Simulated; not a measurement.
## Structure types of BP compared at 14 GPa

Structure types of BP are relaxed in primitive cells with their symmetry kept at 14 GPa, on PAW files; LAPW relaxes the small cells further and takes the PAW cell for the others (marked *). The enthalpy is E + pV at zero temperature, without zero-point motion. Only the types listed were tried, and differences under about 5 meV/atom are mesh noise. The real phase may be another.

Computed with an electronic-structure code; functional PBE, scalar-relativistic. Settings: Fermi–Dirac smearing of 0.05 eV, no spin polarisation. Methods: LAPW: all electrons, basis error target 0.5 meV/atom; PAW: frozen-core files, cutoff 420 eV.

k meshes: rocksalt 16×16×16, CsCl 14×14×14, zincblende 15×15×15, wurtzite 12×12×6, NiAs 12×12×7.

| start type | ends as | a, b, c (Å) | V (Å³/atom) | H − H(lowest), LAPW (meV/atom) |
| --- | --- | --- | --- | --- |
| rocksalt | rocksalt, Fm-3m | 4.214, 4.214, 4.214 | 9.36 | ? |
| CsCl | CsCl, Pm-3m | 2.637, 2.637, 2.637 | 9.17 | ? |
| zincblende | zincblende, F-43m | 4.436, 4.436, 4.436 | 10.91 | 0.0 |
| wurtzite* | wurtzite, P6_3mc | 3.120, 3.120, 5.178 | 10.91 | 11.0 |
| NiAs* | NiAs, P6_3/mmc | 2.981, 2.981, 4.969 | 9.56 | 1070.9 |

**Question.** Give the missing entry: row "rocksalt", column "H − H(lowest), LAPW (meV/atom)".

**Answer.** 923.5.

**Question.** Give the missing entry: row "CsCl", column "H − H(lowest), LAPW (meV/atom)".

**Answer.** 1691.9.

**Question.** Split the lead of zincblende over wurtzite into energy and pV.

**Answer.** For wurtzite less zincblende: ΔE = +10.8 meV/atom, and p·ΔV = 14 GPa × +0.0032 Å³ × 6.242 meV/(GPa·Å³) = +0.3 meV/atom, together 11.1 meV/atom. zincblende wins on both counts.

Timing: 10 timed runs behind this (inputs of 2 to 4 atoms) took 4.1 to 19 s of wall time each (median 12 s), on one thread of Intel Xeon 6975P-C (Granite Rapids). Launch command: `dft run input.yaml --threads 1 --pin off --max-ram 3584MiB --backend cpu --events-out ev --progress --plain --runs-dir out`. The hosts were shared with other jobs. The program was a development build.
